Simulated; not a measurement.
Runs of the program on TiTe. The structure is cubic, space group Fm-3m (No. 225). The conventional cell has a = 6.100 Å, b = 6.100 Å, c = 6.100 Å, α = 90.00°, β = 90.00°, γ = 90.00°. Ti (site symmetry m-3m) has 6 Te at 3.05 Å as nearest neighbours. Around Te (site symmetry m-3m) lie 6 Ti at 3.05 Å. The cell comes from a database or a generator and needn't be the stable form of this composition.

```csv
level,spin,k mesh,gap on the mesh (eV),pressure (GPa),relaxed volume (Å³/atom)
PBEsol,off,8 × 8 × 8,none,0.0,(a)
LDA,"SOC, no magnetisation",6 × 6 × 6,none,0.0,20.98
BLYP,off,8 × 8 × 8,none,0.0,24.14
LDA,off,8 × 8 × 8,none,0.0,(b)
revPBE,off,8 × 8 × 8,none,0.0,23.04
```

Alike in all rows: task relaxation of cell and atoms; potentials or basis built-in PAW; cell relaxed; cutoff (eV) 420; smearing fermi-dirac 0.05 eV.

Q: Fill in the values left out.

A: (a) 21.54; (b) 20.94.

Caveats: the plane-wave basis is chosen anew once the cell has moved, so the energies of steps on either side of that aren't comparable; the PAW data sets come from PBE, with cores solved anew for the run's functional, which leaves a small shift of forces and pressure; the volume moved by over 15 % (some runs).

A k mesh can miss the band edges, and rows without SOC leave out spin-orbit coupling on Te.

A gap of «none» marks a metal or a gap under the smearing width.

Runs at the PBE level aren't shown here.

Wall time of the runs with 2 atoms in the input: revPBE cell relaxation, 6 s; LDA cell relaxation, 6.4 s; PBEsol cell relaxation, 6.5 s; BLYP cell relaxation, 6.7 s; LDA cell relaxation with spin-orbit coupling, 20 s. They ran on 2 threads of AMD EPYC 7R43 (Zen 3). This isn't a like-for-like benchmark. The hosts were shared, so the times are rough. The program was a development build.
